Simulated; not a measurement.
**Structures of TiTl3: which is lowest?**

Plane-wave DFT with scalar-relativistic PAW potentials, cutoff 420 eV, Γ-centred meshes chosen by cell and gap, Gaussian smearing with energies taken to zero width. Every cell was relaxed (cell and atoms) in a run of its own, within the symmetry of its start. Functional: PBE.

Relaxed structures (starts from databases or built by putting these elements on another compound's sites):
A. Pm-3n, 8 atoms in the computed cell, a = 5.877 Å; sites (symmetry × multiplicity) Ti m-3. × 2, Tl -4m.2 × 6; start: built
B. I4/mmm, 4 atoms in the computed cell, a = 4.370 Å, c = 10.134 Å; sites (symmetry × multiplicity) Ti 4/mmm × 2, Tl -4m2 × 4 + 4/mmm × 2; start: built

Question: Rank them by energy. Could pressure change the order?

Answer:
| structure | group | E − E(lowest) (meV/atom) | V (Å³/atom) | gap on mesh (eV) |
| --- | --- | --- | --- | --- |
| B | I4/mmm | 0.0 | 24.19 | 0.00 |
| A | Pm-3n | 150 | 25.37 | 0.00 |

B is lowest, 150 meV/atom under A. The lowest is also the densest of these, so pressure wouldn't bring one of the others in at first order. Other structures may lie lower than all of these, and vibrations aren't counted.

Spin-orbit coupling is left out, which matters for the bands of heavy elements. For Tl, Pb and Bi spin-orbit coupling shifts energies too.

Run times: of two timed runs behind this (PBE cell relaxation; inputs of 4 to 8 atoms), the shorter needed 63 s of wall time and the longer 2.8 min, on one thread of Arm Neoverse V2 or Intel Xeon Platinum 8488C (Sapphire Rapids). The hosts were shared, so the times are rough. The program was a development build.
